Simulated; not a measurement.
# TiPd: start and end of a relaxation

The guess for TiPd was made by a generator: ordered superstructure of hcp (P-6m2, No. 187) (sublattice all; occupants of the shared sites, in ratio, Pd: 1, Ti: 1). Lengths were set from tabulated atomic sizes, so they are only a guess.

start.cif

```cif
data_structure
_symmetry_space_group_name_H-M 'P 1'
_symmetry_Int_Tables_number 1
_cell_length_a 2.8111
_cell_length_b 2.8111
_cell_length_c 4.5904
_cell_angle_alpha 90.000
_cell_angle_beta 90.000
_cell_angle_gamma 120.000
_cell_volume 31.41
loop_
_atom_site_label
_atom_site_type_symbol
_atom_site_fract_x
_atom_site_fract_y
_atom_site_fract_z
_atom_site_occupancy
Ti1 Ti 0.66667 0.33333 0.50000 1
Pd1 Pd 0.33333 0.66667 0.00000 1
```

All numbers below come from DFT PBE, scalar-relativistic, plane waves, PAW. Cutoff 420 eV, Gaussian smearing, Γ-centred meshes. Cell and atoms relax on a converged mesh. In metals the finer mesh still leaves noise of several meV/atom or more. The steps can't lower the symmetry of their start. No spin polarisation in the relaxation; trial moments died out in a coarse test.

end.cif

```cif
data_structure
_symmetry_space_group_name_H-M 'P 1'
_symmetry_Int_Tables_number 1
_cell_length_a 2.9010
_cell_length_b 2.9010
_cell_length_c 4.3628
_cell_angle_alpha 90.000
_cell_angle_beta 90.000
_cell_angle_gamma 120.000
_cell_volume 31.80
loop_
_atom_site_label
_atom_site_type_symbol
_atom_site_fract_x
_atom_site_fract_y
_atom_site_fract_z
_atom_site_occupancy
Ti1 Ti 0.66667 0.33333 0.50000 1
Pd1 Pd 0.33333 0.66667 0.00000 1
```

The symmetry stays P-6m2 (No. 187). The volume per atom grows by 1.2 %, from 15.7 to 15.9 Å³. The shortest distance goes from 2.81 Å (Ti–Pd, Pd–Pd and Ti–Ti) to 2.75 Å (Ti–Pd).

```
Volume per atom                             : 15.90 Å³
Density                                     : 8.06 g/cm³
Energy over the elements                    : −0.35 eV/atom
Gap on the 24×24×12 mesh of the 2-atom cell : 0 eV (a metal)
```

The zero of energy is the elements' standard structures at the same level; no fitted shifts are applied. It lies below the elements, which doesn't yet make it stable against other compounds or structures.

The last run used Gaussian smearing of 0.10 eV. Symmetry constrained the relaxation, so the result can be a saddle point. In all, the 2 runs took 5.1 min on 1 thread of Arm Neoverse N1 (shared host).
